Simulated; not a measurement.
# Stack of 1T-IrSTe under 2H-MoTe2, upper layer turned by 180° in a perpendicular field

Wanted: the out-of-plane response of the stack of 1T-IrSTe under 2H-MoTe2, upper layer turned by 180°. A positive field points along +c.

Program: an electronic-structure code. Level of theory: plane-wave DFT, PBEsol-D3(BJ), built-in PAW, in the first sound run; inputs show where later runs differ. Results are calculated unless marked as measured.

### 1. The starting structure

The cell holds 6 atoms: 3 Te, 1 Ir, 1 S and 1 Mo. Cell: a = 3.566 Å, b = 3.566 Å, c = 27.706 Å, α = 90.0°, β = 90.0°, γ = 120.0°. Regions: layer 1: 1T-IrSTe, 3 atoms (1 Te, 1 Ir and 1 S); layer 2: 2H-MoTe2, 3 atoms (2 Te and 1 Mo). Vacuum lies along c.

### 2. Relaxing the slab

The starting cell is a guess, so the in-plane lattice and the atoms are relaxed first, with the slab cut off from its images along the normal. The program lengthens the vector along the normal by itself, so c and the volume that it reports differ from the typed ones.

input.yaml reads:

```yaml
crystal:
  lattice:
    - [3.5655285, 0.0, 0.0]
    - [-1.78276425, 3.0878382589, 0.0]
    - [0.0, 0.0, 27.7057112793]
  atoms:
    - { symbol: Te, position: [0.6666666667, 0.3333333333, 0.3248427701] }
    - { symbol: Ir, position: [0.0, 0.0, 0.3857641383] }
    - { symbol: S, position: [0.3333333333, 0.6666666667, 0.4252411544] }
    - { symbol: Te, position: [0.0, 0.0, 0.538936124] }
    - { symbol: Mo, position: [0.3333333333, 0.6666666667, 0.6070466769] }
    - { symbol: Te, position: [0.0, 0.0, 0.6751572299] }
  periodic: [true, true, false]
kpoints:
  mp_grid: { grid: [12, 12, 1] }
hamiltonian:
  xc: pbesol
  dispersion: d3bj
scf:
  occupations: { method: fermi_dirac, width: 0.05 }
  convergence: { dr2_threshold: 1.0e-09 }
relax:
  f_tol: 0.004
  max_steps: 90
  cell: {}
output:
  write_potential: true
  write_density: true
  volumetric_format: npy
```

Run with:

```bash
dft run input.yaml --threads 4 --pin off --max-ram 6144MiB --backend cpu --events-out ev --progress --plain --runs-dir out
```

Numbers of over 12 decimals in the logs are rounded to 6 here.

Output:

```text
Warning: crystal.periodic: the lattice vector that does not repeat stood 0.000° off the slab's normal, 27.706 Å along it as the deck builds it. The run solves the slab on a vector along the normal, 43.211 Å long, with every atom where it was (on the deck's vector they left 18.00 Å outside them, and the widest stretch free of ions among them is 3.15 Å). A fractional position that the run reports is one of the run's ce [...]
Warning: relax.cell: scf.convergence.dr2_threshold = 1e-9 eV is looser than the 1.54513709703e-10 eV advised for a relaxation that steers and ends on the stress (1e-10 eV for each atom of the cell: 6, times the square of relax.cell.stress_2d_tol = 0.05 N/m over 19.7 Å (the atoms' height at the walk's start and 5 Å past either face), 2.537e-2 GPa, over a crystal's default 0.05). What an SCF threshold leaves in a stress goes as its square root, and in the free energy as the threshold itself, and one threshold admits the most on a small cell: [figures from the program's tests cut] Set scf.convergence.dr2_threshold to 1.54513709703e-10 eV or tighter. [rest of the remark cut]
crystal.periodic: the lattice vector that does not repeat stood 0.000° off the slab's normal, 27.706 Å along it as the deck builds it. The run solves the slab on a vector along the normal, 43.211 Å long, with every atom where it was (on the deck's vector they left 18.00 Å outside them, and the widest stretch free of ions among them is 3.15 Å). A fractional position that the run reports is one of the run's cell, which [...]
Engine: dft, aarch64-unknown-linux-gnu
Pseudopotentials: kind: paw
Pseudopotential: Te, paw, valence charge 16, recommended cutoff 420 eV (normal), Te.paw
Pseudopotential: Ir, paw, valence charge 17, recommended cutoff 420 eV (normal), Ir.paw
Pseudopotential: S, paw, valence charge 6, recommended cutoff 420 eV (normal), S.paw
Pseudopotential: Mo, paw, valence charge 14, recommended cutoff 420 eV (normal), Mo.paw
Functional definition: PBEsol
  exchange = pbesol_x
  correlation = pbesol_c
Crystal: 6 atoms, lattice volume = 475.748 Å³
Basis set: ecut = 420 eV, 9151 PW (Γ), exchange–correlation on 48×48×600 points (8 copies of the dense FFT grid, shifted against one another)
Bands: 51, of which v1, the nominal top of the filled ones, is band 43 counted from 1 (42 counted from 0)
Symmetry: 6 space group operations
Space group: P3m1 (ITA 156), of the structure as read, at distance tolerance 7.8e-5 Å
k-points: 19 of 144 (time reversal used)
Non-local potential: Te, projectors of the file, l = 0: 2, l = 1: 2, l = 2: 2, l = 3: 2
Non-local potential: Ir, projectors of the file, l = 0: 3, l = 1: 2, l = 2: 2, l = 3: 1
Non-local potential: S, projectors of the file, l = 0: 2, l = 1: 2, l = 2: 2
Non-local potential: Mo, projectors of the file, l = 0: 3, l = 1: 2, l = 2: 2, l = 3: 1
PAW form: soft (Blöchl's): semilocal exchange-correlation on the pseudo side does not see the compensation charge
PAW frozen core: Te, regenerated for the run's functional, and the local potential with it (the file was generated under x = pbe(κ = 0.804, μ = 0.219515), c = pbe(β = 0.066725))
PAW frozen core: Ir, regenerated for the run's functional, and the local potential with it (the file was generated under x = pbe(κ = 0.804, μ = 0.219515), c = pbe(β = 0.066725))
PAW frozen core: S, regenerated for the run's functional, and the local potential with it (the file was generated under x = pbe(κ = 0.804, μ = 0.219515), c = pbe(β = 0.066725))
PAW frozen core: Mo, regenerated for the run's functional, and the local potential with it (the file was generated under x = pbe(κ = 0.804, μ = 0.219515), c = pbe(β = 0.066725))
PAW one-centre angular grid: Te, 590 points (default); XC on 64 Gauss nodes
PAW one-centre angular grid: Ir, 590 points (default); XC on 64 Gauss nodes
PAW one-centre angular grid: S, 110 points (default); XC on 64 Gauss nodes
PAW one-centre angular grid: Mo, 590 points (default); XC on 64 Gauss nodes
Initial density: superposition of atomic densities (neutral atoms: chi_scale 0, normalization atom), corrected by the library's trained network
Initial wavefunctions: pseudopotential atomic-orbital guess
Functional: x = pbesol(κ = 0.804, μ = 0.123457), c = pbesol(β = 0.046)
SCF iter   1: F=—  HF=-38289.344506 eV  |F-HF|=—  |Δ(HF+E_count)|=         —  Δρ=3.90e-3  dr2=7.95e-1  ethr=1.77e-3  ⟨swp⟩=18.0  Hψ=6513  notcnv=0  defer=1
preconditioner: auto → LDOS  [metal: Δε(μ)=0.094 eV  Ē_g=7.369 eV  σ=0.050 eV  W_gap=0.42  n_scr=46 (ndim 8)  ℏωp=10.6 eV  f_vac=0.684  D(μ)=2.19/eV (n_scr^D=12)  β→1.0]
SCF iter   2: F=—  HF=-38289.772824 eV  |F-HF|=—  |Δ(HF+E_count)|=   4.28e-1  Δρ=9.89e-3  dr2=8.25e0  ethr=9.35e-4  ⟨swp⟩=4.8  Hψ=1955  notcnv=0  defer=21  recentre
SCF iter   3: F=—  HF=-38289.317527 eV  |F-HF|=—  |Δ(HF+E_count)|=   4.55e-1  Δρ=2.44e-3  dr2=3.75e-1  ethr=9.35e-4  ⟨swp⟩=4.4  Hψ=2246  notcnv=0  defer=31
SCF iter   4: F=—  HF=-38289.302441 eV  |F-HF|=—  |Δ(HF+E_count)|=   1.51e-2  Δρ=1.56e-3  dr2=2.90e-1  ethr=4.41e-4  ⟨swp⟩=2.5  Hψ=1501  notcnv=0  defer=32
SCF iter   5: F=—  HF=-38289.285238 eV  |F-HF|=—  |Δ(HF+E_count)|=   1.72e-2  Δρ=7.35e-4  dr2=1.80e-2  ethr=3.42e-4  ⟨swp⟩=3.3  Hψ=1398  notcnv=0  defer=34
SCF iter   6: F=—  HF=-38289.283640 eV  |F-HF|=—  |Δ(HF+E_count)|=   1.60e-3  Δρ=2.83e-4  dr2=1.07e-3  ethr=2.12e-5  ⟨swp⟩=2.8  Hψ=1401  notcnv=0  defer=36
SCF iter   7: F=—  HF=-38289.283548 eV  |F-HF|=—  |Δ(HF+E_count)|=   9.20e-5  Δρ=1.44e-4  dr2=7.39e-4  ethr=1.26e-6  ⟨swp⟩=3.1  Hψ=1491  notcnv=0  defer=36
SCF iter   8: F=—  HF=-38289.283588 eV  |F-HF|=—  |Δ(HF+E_count)|=   3.96e-5  Δρ=1.10e-4  dr2=1.31e-3  ethr=8.70e-7  ⟨swp⟩=2.1  Hψ=1144  notcnv=0  defer=36
SCF iter   9: F=—  HF=-38289.283553 eV  |F-HF|=—  |Δ(HF+E_count)|=   3.41e-5  Δρ=2.88e-5  dr2=7.28e-5  ethr=8.70e-7  ⟨swp⟩=1.9  Hψ=1195  notcnv=0  defer=36
SCF iter  10: F=—  HF=-38289.283571 eV  |F-HF|=—  |Δ(HF+E_count)|=   1.77e-5  Δρ=2.04e-5  dr2=5.32e-5  ethr=8.56e-8  ⟨swp⟩=2.0  Hψ=1247  notcnv=0  defer=36
SCF iter  11: F=—  HF=-38289.283569 eV  |F-HF|=—  |Δ(HF+E_count)|=   1.67e-6  Δρ=8.98e-6  dr2=1.21e-5  ethr=6.26e-8  ⟨swp⟩=1.5  Hψ=1035  notcnv=0  defer=36
SCF iter  12: F=—  HF=-38289.283570 eV  |F-HF|=—  |Δ(HF+E_count)|=   6.86e-7  Δρ=1.04e-6  dr2=1.43e-8  ethr=1.43e-8  ⟨swp⟩=1.9  Hψ=1134  notcnv=0  defer=36
SCF iter  13: F=—  HF=-38289.283552 eV  |F-HF|=—  |Δ(HF+E_count)|=   1.86e-5  Δρ=5.98e-7  dr2=1.43e-8  ethr=1.68e-11  ⟨swp⟩=4.3  Hψ=2218  notcnv=0  defer=36
[...]
relax step   4: F+E_penalty+E_count = -38289.64690217 eV  Δ(F+E_penalty+E_count) = -7.716e-3 eV  max|allowed force component| = 8.998e-2 eV/Å  Δτ_max = 0.0203 Å  P = -1.129 N/m  Ω = 448.593 Å³  energy of the carried Pulay correction = +1.557e-3 eV  fix = [c, alpha, beta]  reactions: c -0.000 N/m  (10 SCF iters, accepted)
[...]
relax step   5: F+E_penalty+E_count = -38289.63999944 eV  Δ(F+E_penalty+E_count) = +6.903e-3 eV  max|allowed force component| = 2.001e-1 eV/Å  Δτ_max = 0.1010 Å  P = -0.129 N/m  Ω = 443.862 Å³  energy of the carried Pulay correction = +1.838e-3 eV  fix = [c, alpha, beta]  (12 SCF iters, rejected (line search))
[...]
relax step   6: F+E_penalty+E_count = -38289.65339072 eV  Δ(F+E_penalty+E_count) = -6.489e-3 eV  max|allowed force component| = 8.068e-2 eV/Å  Δτ_max = 0.0265 Å  P = +0.171 N/m  Ω = 443.310 Å³  energy of the carried Pulay correction = +1.871e-3 eV  fix = [c, alpha, beta]  reactions: c +0.000 N/m  (11 SCF iters, accepted)
[...]
relax step   7: F+E_penalty+E_count = -38289.65384715 eV  Δ(F+E_penalty+E_count) = -4.564e-4 eV  max|allowed force component| = 7.495e-3 eV/Å  Δτ_max = 0.0064 Å  P = +0.037 N/m  Ω = 443.000 Å³  energy of the carried Pulay correction = +1.889e-3 eV  fix = [c, alpha, beta]  reactions: c +0.000 N/m  (9 SCF iters, accepted)
[...]
relax step   8: F+E_penalty+E_count = -38289.65385127 eV  Δ(F+E_penalty+E_count) = -4.122e-6 eV  max|allowed force component| = 4.057e-3 eV/Å  Δτ_max = 0.0007 Å  P = -0.002 N/m  Ω = 443.028 Å³  energy of the carried Pulay correction = +1.887e-3 eV  fix = [c, alpha, beta]  reactions: c -0.000 N/m  (7 SCF iters, accepted)
[...]
relax step   9: F+E_penalty+E_count = -38289.65385218 eV  Δ(F+E_penalty+E_count) = -9.092e-7 eV  max|allowed force component| = 1.543e-4 eV/Å  Δτ_max = 0.0003 Å  P = -0.000 N/m  Ω = 443.020 Å³  energy of the carried Pulay correction = +1.888e-3 eV  fix = [c, alpha, beta]  reactions: c -0.000 N/m  (7 SCF iters, accepted)
Initial wavefunctions: pseudopotential atomic-orbital guess (no wavefunctions were taken with the density)
iter 1 solved again at ethr=1.23e-7 eV; its pass at ethr=3.10e-3 eV (dr2=1.05e-4 eV) is discarded
SCF iter   1: F=—  HF=-38289.652053 eV  |F-HF|=—  |Δ(HF+E_count)|=         —  Δρ=6.02e-5  dr2=2.36e-6  ethr=1.23e-7  ⟨swp⟩=6.3  Hψ=11075  notcnv=0
SCF iter   2: F=—  HF=-38289.651798 eV  |F-HF|=—  |Δ(HF+E_count)|=   2.55e-4  Δρ=1.21e-5  dr2=5.46e-7  ethr=2.77e-9  ⟨swp⟩=3.1  Hψ=2174  notcnv=0
SCF iter   3: F=—  HF=-38289.651797 eV  |F-HF|=—  |Δ(HF+E_count)|=   1.59e-7  Δρ=8.39e-6  dr2=1.26e-6  ethr=6.42e-10  ⟨swp⟩=3.2  Hψ=2193  notcnv=0
SCF iter   4: F=—  HF=-38289.651797 eV  |F-HF|=—  |Δ(HF+E_count)|=   5.36e-8  Δρ=5.76e-6  dr2=1.00e-6  ethr=6.42e-10  ⟨swp⟩=3.4  Hψ=1779  notcnv=0
SCF iter   5: F=—  HF=-38289.651797 eV  |F-HF|=—  |Δ(HF+E_count)|=   6.92e-8  Δρ=3.78e-6  dr2=2.37e-7  ethr=6.42e-10  ⟨swp⟩=2.2  Hψ=1174  notcnv=0
SCF iter   6: F=—  HF=-38289.651797 eV  |F-HF|=—  |Δ(HF+E_count)|=   2.44e-8  Δρ=1.11e-6  dr2=2.07e-8  ethr=2.79e-10  ⟨swp⟩=2.1  Hψ=1198  notcnv=0
SCF iter   7: F=-38289.651797 eV  HF=-38289.651797 eV  |F-HF|=7.28e-11  |Δ(HF+E_count)|=  8.44e-10  Δρ=3.09e-7  dr2=3.77e-10  ethr=1.18e-12  ⟨swp⟩=16.3  Hψ=9505  notcnv=0
SCF 10 converged in 7 iterations: F = -38289.651797 eV  dr2 = 3.77e-10
relax step  10: F+E_penalty+E_count = -38289.65179721 eV  Δ(F+E_penalty+E_count) = +2.055e-3 eV  max|allowed force component| = 3.305e-4 eV/Å  Δτ_max = 0.0000 Å  P = +0.004 N/m  Ω = 443.020 Å³  fix = [c, alpha, beta]  reactions: c +0.000 N/m  stress off target by 3.93e-3 N/m on what of the cell is left free  SCF on the basis re-selected at this cell (its energy is not comparable with the rows above)  (7 SCF iters)
basis re-selected at this cell: Δ(F+E_penalty+E_count) = +2.055e-3 eV, ΔP = +0.004 N/m vs the last step (what re-selecting the basis moved, of the pressure what is left beyond the Pulay correction that the steps carried, after the strain that the cell walked since its last selection, with what the two solves' SCF thresholds leave and, on support functions, any second-order correction that the steps lacked; it is no m [...]
WARN: The output density's exchange-correlation potential varies sharply where the density is thin. Do not read a vacuum level from v_tot or v_xc, or from such a field of the output density. On a cell that repeats whose density bears no net charge and no dipole along the vacuum's axis use v_es (v_loc + v_h of the components); under efield.dipole_correction with no amplitude use v_es + v_field, which holds any externa [...]
SCF converged after 7 iterations
Free energy (F): -38289.651797 eV
Harris-Foulkes:  -38289.651797 eV  (|F-HF|=7.28e-11)
Internal energy: -38289.645226 eV  (E = F + TS)
E sigma→0 (E₀):  -38289.648512 eV
Entropy (-TS):   -0.006571 eV (-1.095 meV/atom)
Fermi energy:    -4.538866 eV
--- Per-component energies (eV) ---
  E_band       = -2498.549214
  E_kinetic    = 1723.406830
  E_local      = -438574.767000  (includes V_loc(G=0)·N_el)
  E_nonlocal   = -671.523237
  E_hartree    = 218742.335815
  E_xc         = -918.187209
  E_vxc        = -932.096636  (∫ρ·V_xc dr)
  E_paw        = -26572.954777  (= ΣΔE_a)
  E_vpaw       = -1528.240694  (= ΣTr[D̂ρ^β])
  E_aug_tail   = -0.000426  (compensation charges beyond the density's cutoff)
  E_ewald      = 207982.834900
  E_disp       = -2.451102  (pairwise vdW)
  E_core_change = 1.660979  (= ΣΔE_core)
  E_smearing   = -0.006571  (= −TS)
  E_closure    = 0.000000  (closes the sum)
  Σ components = -38289.651797   (vs F -38289.651797, Δ=0.00e0)
--- Forces (eV/Å), atoms counted from 1 ---
  atom   1  Te     0.00000000     0.00000000    -0.00015114
  atom   2  Ir     0.00000000     0.00000000    -0.00017250
  atom   3  S      0.00000000     0.00000000     0.00023084
  atom   4  Te    -0.00000000     0.00000000    -0.00024202
  atom   5  Mo     0.00000000     0.00000000    -0.00000110
  atom   6  Te     0.00000000     0.00000000     0.00032937
  max |Σ_I F_I| component: 6.55e-6 eV/Å
--- 2D stress c σ (N/m, compression-positive) ---
        0.003927      -0.000000       0.000000
       -0.000000       0.003927       0.000000
        0.000000       0.000000       0.000000
  P = ½ c Tr σ = 0.0039 N/m
--- Band table (eV; the first three rows and the last of 19) ---
  k-point 0: bands = [... 39 lower, -5.4426, -4.2812, -3.9414, -3.9414, -1.3133, -1.3133, -1.1969, -1.1969, ... 4 higher]
  k-point 1: bands = [... 39 lower, -5.3981, -4.9017, -3.9306, -3.6602, -1.9412, -1.6813, -1.5304, -1.4901, ... 4 higher]
  k-point 2: bands = [... 39 lower, -5.4944, -5.3702, -4.0865, -4.0023, -2.7353, -2.4518, -2.1349, -1.9009, ... 4 higher]
  k-point 18: bands = [... 39 lower, -6.1417, -5.7933, -5.5007, -4.7035, -3.7265, -3.3222, -3.0980, -2.0115, ... 4 higher]
  the weakly bound empty levels are not read free of the cell's end (no_gap_told)
--- Relaxed structure (9 steps of the walk, 8 accepted, 1 SCFs on fresh bases) ---
  F+E_penalty+E_count = -38289.65179721 eV   max|allowed force component| = 3.305e-4 eV/Å   (the final SCF, on the basis selected at the relaxed cell)
  cell:  # Å, volume = 443.0202 Å³
    - [3.440703, 0.0, 0]
    - [-1.720351, 2.979736, 0]
    - [0, 0, 43.211423]
  atoms:
    - { symbol: Te, position: [0.666667, 0.333333, 0.208142] }
    - { symbol: Ir, position: [1.6330296578745383e-17, -2.775557561562891e-17, 0.251792] }
    - { symbol: S, position: [0.333333, 0.666667, 0.278051] }
    - { symbol: Te, position: [1.0931849231697535e-17, -2.775557561562891e-17, 0.343983] }
    - { symbol: Mo, position: [0.333333, 0.666667, 0.385978] }
    - { symbol: Te, position: [7.929502121383305e-18, -2.775557561562891e-17, 0.427976] }
```

It took 5 min on 4 threads of Arm Neoverse N1, shared host; peak memory 1.1 GiB.

Relaxation path:

```
step  energy less that of the first step (eV)  largest force component (eV/Å)  volume (Å³)
   1                                   0.0000                          1.4418       475.75
   2                                  -0.1694                          1.1677       465.35
   3                                  -0.3556                          0.3743       449.91
   4                                  -0.3633                          0.0900       448.59
   5                                  -0.3564                          0.2001       443.86
   6                                  -0.3698                          0.0807       443.31
   7                                  -0.3703                          0.0075       443.00
   8                                  -0.3703                          0.0041       443.03
   9                                  -0.3703                          0.0002       443.02
 10*                                  -0.3682                          0.0003       443.02
```

Relaxation steps marked * repeat the geometry before them on a plane-wave basis chosen anew for their cell, so energy and pressure can jump there. Relaxation step 5 was tried and not accepted.

The run keeps the 6 symmetry operations that it works with, so distortions that break them were not tested.

| cell as run | before | after | change |
| --- | --- | --- | --- |
| a (Å) | 3.566 | 3.441 | -3.5 % |
| b (Å) | 3.566 | 3.441 | -3.5 % |

The atoms that moved most (Å, along periodic axes as changes of fractional coordinates times the final cell, across vacuum about the mean position):

```csv
atom,dx,dy,dz,length
S3,0.000,0.000,0.233,0.233
Te6,0.000,0.000,-0.212,0.212
Ir2,0.000,0.000,0.192,0.192
Mo5,0.000,0.000,-0.140,0.140
Te4,0.000,0.000,-0.068,0.068
Te1,0.000,0.000,-0.006,0.006
```

Final coordinates:

```xyz
6
Lattice="3.4407 0.0000 0.0000 -1.7204 2.9797 0.0000 0.0000 0.0000 43.2114" Properties=species:S:1:pos:R:3
Te    1.7204    0.9932    8.9941
Ir    0.0000    0.0000   10.8803
S     0.0000    1.9865   12.0150
Te    0.0000    0.0000   14.8640
Mo    0.0000    1.9865   16.6786
Te    0.0000    0.0000   18.4934
```

This step gave:

| Quantity | Value |
| --- | --- |
| energy at zero smearing | -38289.6485 eV |

The lattice constant a goes from 3.566 to 3.441 Å.

[end of part 1 of 4]

[Logs are printed without paths, hosts, clocks, repeated set-up lines and the standing remarks that a program may print on its own settings, such as how far it seeks lower states.]

[Hosts, paths, dates, database ids (printed as entryN), source tags and the programs' standing remarks are cut or masked in the printed files.]

[Maps of the electrostatic potential energy from the program leave out the sawtooth potential of an applied field or a dipole correction, so their vacuum need not be flat; planar profiles and work functions include it.]
